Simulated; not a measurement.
Theory: DFT PBE, scalar-relativistic, plane waves, PAW. All cells share a 420 eV cutoff and Γ-centred k meshes spaced at most about 0.3 Å⁻¹ (about 0.25 or finer for metals, 2π included). No spin polarisation.

Temperature and zero-point effects are left out.

Two forms of Ge₂Cl were relaxed alike.

A. Space group P-3m1 (No. 164), trigonal, a = 4.127 Å, c = 11.793 Å. Ge on its first site is surrounded by 1 Cl at 2.18 Å and 3 Ge at 2.51 Å; Ge on its second site has 4 Ge at 2.49–2.51 Å; around Cl lies 1 Ge at 2.18 Å.

B. Space group P6_3/mmc (No. 194), hexagonal, a = 4.121 Å, c = 23.649 Å. Around Ge on its first site lie 1 Cl at 2.18 Å and 3 Ge at 2.50 Å; Ge on its second site has 4 Ge at 2.50–2.52 Å; around Cl lies 1 Ge at 2.18 Å.

Question: Which would you expect to be lower, and how large is the difference?

Answer: A is lower, by 9 meV/atom. A has space group P-3m1 (No. 164), 29.0 Å³/atom and no gap on its mesh; B has space group P6_3/mmc (No. 194), 29.0 Å³/atom and no gap. A and B both hold Ge–Ge nets. Both come from invented guesses.

The k mesh leaves some 4 meV/atom of noise in the energy of each metallic cell. No dispersion correction is applied, so the spacing and binding between layers, chains or molecules are poorly described (P-3m1, P6_3/mmc), and this can change margins and order among such cells. Cells relaxed within their symmetry can be saddle points.

Both forms have essentially the same local bonding: each Ge makes four bonds, either to four Ge or to three Ge and one terminal Cl. This is an electron-precise network of Cl-capped germanium, with the excess Ge held in Ge–Ge bonds. The near-equal energies and equal volumes follow from that, since the two forms differ mainly in how the same units are arranged. The small preference for A may reflect a staggered rather than eclipsed arrangement about some Ge–Ge bonds, but contacts between Cl-terminated surfaces could matter as much, and the bond lengths do not separate the two.

The missing gap is at odds with the saturated valences, which would normally give a semiconductor. PBE is known to close or nearly close the gap of bulk germanium, and the slightly stretched Ge–Ge bonds probably narrow it further, so metallic character should not be inferred. The comparison also leaves open whether either form would survive against disproportionation into germanium and a chlorine-richer chloride.
